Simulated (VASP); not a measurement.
# SiC: molecular dynamics at constant pressure, by LANGEVIN_GAMMA_L and PMASS

SiC, F-43m (no. 216), 216 atoms in the cell. PBE, molecular dynamics; PAW potentials Si, C (PBE set).

| LANGEVIN_GAMMA_L | PMASS | Mean volume (Å³/atom) | Mean temperature of atoms and cell together (K) | Standard error of the mean temperature (K) | Relative fluctuation of the kinetic energy | Canonical value of that fluctuation |
|---|---|---|---|---|---|---|
| 5 | 5 | 10.627 | 699 | 5.9 | 0.053 | 0.056 |
| 5 | 100 | 10.627 | 699 | 6.4 | 0.053 | 0.056 |
| 5 | 1000 | 10.627 | 699 | 6.3 | 0.053 | 0.056 |
| 5 | 10000 | 10.626 | 699 | 6.5 | 0.053 | 0.056 |
| 1 | 500 | 10.627 | 701 | 6.6 | 0.053 | 0.056 |
| 50 | 500 | 10.626 | 699 | 5.8 | 0.053 | 0.056 |

Limits: the forces come from a machine-learned force field (ML_FF) trained on 32 atoms, 2x2x2 mesh in a run that isn't shown, not from a calculation at each step.

## Input of the first row

INCAR:
```
SYSTEM = SiC
ML_LMLFF = .TRUE.
ML_MODE = run
IBRION = 0
ISYM = 0
ML_OUTBLOCK = 10
TEBEG = 700
TEEND = 700
MDALGO = 3
ISIF = 3
LANGEVIN_GAMMA = 5 5
LANGEVIN_GAMMA_L = 5
PMASS = 5
NSW = 20000
POTIM = 1.0
RANDOM_SEED = 720930 0 0
```

KPOINTS:
```
k-points
0
Gamma
  1 1 1
```

POSCAR:
```
SiC
1.0
   13.0740000000      0.0000000000      0.0000000000
    0.0000000000     13.0740000000      0.0000000000
    0.0000000000      0.0000000000     13.0740000000
Si C
108 108
Direct
    0.0000000000      0.0000000000      0.0000000000
    0.0000000000      0.0000000000      0.3333333333
    0.0000000000      0.0000000000      0.6666666667
    0.0000000000      0.3333333333      0.0000000000
    0.0000000000      0.3333333333      0.3333333333
    0.0000000000      0.3333333333      0.6666666667
    0.0000000000      0.6666666667      0.0000000000
    0.0000000000      0.6666666667      0.3333333333
    0.0000000000      0.6666666667      0.6666666667
    0.3333333333      0.0000000000      0.0000000000
    0.3333333333      0.0000000000      0.3333333333
    0.3333333333      0.0000000000      0.6666666667
    0.3333333333      0.3333333333      0.0000000000
    0.3333333333      0.3333333333      0.3333333333
    0.3333333333      0.3333333333      0.6666666667
    0.3333333333      0.6666666667      0.0000000000
    0.3333333333      0.6666666667      0.3333333333
    0.3333333333      0.6666666667      0.6666666667
    0.6666666667      0.0000000000      0.0000000000
    0.6666666667      0.0000000000      0.3333333333
    0.6666666667      0.0000000000      0.6666666667
    0.6666666667      0.3333333333      0.0000000000
    0.6666666667      0.3333333333      0.3333333333
    0.6666666667      0.3333333333      0.6666666667
    0.6666666667      0.6666666667      0.0000000000
    0.6666666667      0.6666666667      0.3333333333
    0.6666666667      0.6666666667      0.6666666667
    0.0000000000      0.1666666667      0.1666666667
    0.0000000000      0.1666666667      0.5000000000
    0.0000000000      0.1666666667      0.8333333333
    0.0000000000      0.5000000000      0.1666666667
    0.0000000000      0.5000000000      0.5000000000
    0.0000000000      0.5000000000      0.8333333333
    0.0000000000      0.8333333333      0.1666666667
    0.0000000000      0.8333333333      0.5000000000
    0.0000000000      0.8333333333      0.8333333333
    0.3333333333      0.1666666667      0.1666666667
    0.3333333333      0.1666666667      0.5000000000
    0.3333333333      0.1666666667      0.8333333333
    0.3333333333      0.5000000000      0.1666666667
    0.3333333333      0.5000000000      0.5000000000
    0.3333333333      0.5000000000      0.8333333333
    0.3333333333      0.8333333333      0.1666666667
    0.3333333333      0.8333333333      0.5000000000
    0.3333333333      0.8333333333      0.8333333333
    0.6666666667      0.1666666667      0.1666666667
    0.6666666667      0.1666666667      0.5000000000
    0.6666666667      0.1666666667      0.8333333333
    0.6666666667      0.5000000000      0.1666666667
    0.6666666667      0.5000000000      0.5000000000
    0.6666666667      0.5000000000      0.8333333333
    0.6666666667      0.8333333333      0.1666666667
    0.6666666667      0.8333333333      0.5000000000
    0.6666666667      0.8333333333      0.8333333333
    0.1666666667      0.0000000000      0.1666666667
    0.1666666667      0.0000000000      0.5000000000
    0.1666666667      0.0000000000      0.8333333333
    0.1666666667      0.3333333333      0.1666666667
    0.1666666667      0.3333333333      0.5000000000
    0.1666666667      0.3333333333      0.8333333333
    0.1666666667      0.6666666667      0.1666666667
    0.1666666667      0.6666666667      0.5000000000
    0.1666666667      0.6666666667      0.8333333333
    0.5000000000      0.0000000000      0.1666666667
    0.5000000000      0.0000000000      0.5000000000
    0.5000000000      0.0000000000      0.8333333333
    0.5000000000      0.3333333333      0.1666666667
    0.5000000000      0.3333333333      0.5000000000
    0.5000000000      0.3333333333      0.8333333333
[... 95 lines left out ...]
    0.2500000000      0.0833333333      0.9166666667
    0.2500000000      0.4166666667      0.2500000000
    0.2500000000      0.4166666667      0.5833333333
    0.2500000000      0.4166666667      0.9166666667
    0.2500000000      0.7500000000      0.2500000000
    0.2500000000      0.7500000000      0.5833333333
    0.2500000000      0.7500000000      0.9166666667
    0.5833333333      0.0833333333      0.2500000000
    0.5833333333      0.0833333333      0.5833333333
    0.5833333333      0.0833333333      0.9166666667
    0.5833333333      0.4166666667      0.2500000000
    0.5833333333      0.4166666667      0.5833333333
    0.5833333333      0.4166666667      0.9166666667
    0.5833333333      0.7500000000      0.2500000000
    0.5833333333      0.7500000000      0.5833333333
    0.5833333333      0.7500000000      0.9166666667
    0.9166666667      0.0833333333      0.2500000000
    0.9166666667      0.0833333333      0.5833333333
    0.9166666667      0.0833333333      0.9166666667
    0.9166666667      0.4166666667      0.2500000000
    0.9166666667      0.4166666667      0.5833333333
    0.9166666667      0.4166666667      0.9166666667
    0.9166666667      0.7500000000      0.2500000000
    0.9166666667      0.7500000000      0.5833333333
    0.9166666667      0.7500000000      0.9166666667
    0.2500000000      0.2500000000      0.0833333333
    0.2500000000      0.2500000000      0.4166666667
    0.2500000000      0.2500000000      0.7500000000
    0.2500000000      0.5833333333      0.0833333333
    0.2500000000      0.5833333333      0.4166666667
    0.2500000000      0.5833333333      0.7500000000
    0.2500000000      0.9166666667      0.0833333333
    0.2500000000      0.9166666667      0.4166666667
    0.2500000000      0.9166666667      0.7500000000
    0.5833333333      0.2500000000      0.0833333333
    0.5833333333      0.2500000000      0.4166666667
    0.5833333333      0.2500000000      0.7500000000
    0.5833333333      0.5833333333      0.0833333333
    0.5833333333      0.5833333333      0.4166666667
    0.5833333333      0.5833333333      0.7500000000
    0.5833333333      0.9166666667      0.0833333333
    0.5833333333      0.9166666667      0.4166666667
    0.5833333333      0.9166666667      0.7500000000
    0.9166666667      0.2500000000      0.0833333333
    0.9166666667      0.2500000000      0.4166666667
    0.9166666667      0.2500000000      0.7500000000
    0.9166666667      0.5833333333      0.0833333333
    0.9166666667      0.5833333333      0.4166666667
    0.9166666667      0.5833333333      0.7500000000
    0.9166666667      0.9166666667      0.0833333333
    0.9166666667      0.9166666667      0.4166666667
    0.9166666667      0.9166666667      0.7500000000
```

Commands:
```
cat potpaw_PBE.64/Si/POTCAR potpaw_PBE.64/C/POTCAR > POTCAR
cp ../ML_FF ML_FF
mpirun -np 8 vasp_std > vasp.out
```

Changes of the last row against the first:
```
- LANGEVIN_GAMMA_L = 5
- PMASS = 5
+ LANGEVIN_GAMMA_L = 50
+ PMASS = 500
```

VASP 6.6.1 took 136 s on 8 cores (Intel Xeon Platinum 8559C (Emerald Rapids)), a shared host.
